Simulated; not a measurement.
## Si4S (Pmma) at 2 levels of theory

One geometry, relaxed with PBE; plane waves with PAW potentials, scalar-relativistic. No spin polarisation. Gaps are the least over mesh and band path; pressure is positive in compression.

```cif
data_structure
_symmetry_space_group_name_H-M 'P 1'
_symmetry_Int_Tables_number 1
_cell_length_a 3.6386
_cell_length_b 3.9088
_cell_length_c 16.1610
_cell_angle_alpha 90.000
_cell_angle_beta 90.000
_cell_angle_gamma 90.000
_cell_volume 229.85
loop_
_atom_site_label
_atom_site_type_symbol
_atom_site_fract_x
_atom_site_fract_y
_atom_site_fract_z
_atom_site_occupancy
Si1 Si 0.75000 0.00000 0.29882 1
Si2 Si 0.75000 0.50000 0.21674 1
Si3 Si 0.25000 0.00000 0.70118 1
Si4 Si 0.25000 0.50000 0.78326 1
Si5 Si 0.75000 0.50000 0.87256 1
Si6 Si 0.75000 0.00000 0.95545 1
Si7 Si 0.25000 0.00000 0.04455 1
Si8 Si 0.25000 0.50000 0.12744 1
S1 S 0.25000 0.00000 0.37905 1
S2 S 0.75000 0.00000 0.62095 1
```

```json
{"level": "PBE", "cutoff (eV)": "420", "k mesh": "10×10×4", "gap (eV)": "0.26", "pressure (GPa)": "0.0"}
```

What comes out on the same cell with r2SCAN?

```
 level  cutoff (eV)   k mesh  gap (eV)  pressure (GPa)
r2SCAN          500  10×10×4      0.45            -1.3
```

The cell holds layers, chains or molecules and no dispersion correction was added, so their binding is poorly described.

The cell was found from a proposed guess, not taken from experiment.

Wall time of the runs with 10 atoms in the input, where recorded: PBE cell relaxation (2 runs), 25 s to 6.6 min each; PBE single point, 5.8 min; r2SCAN single point, 8.2 min. They ran on one thread of Intel Xeon at 2.7 GHz. Each time covers all that its run computed. The hosts were shared with other jobs. The program was a development build.
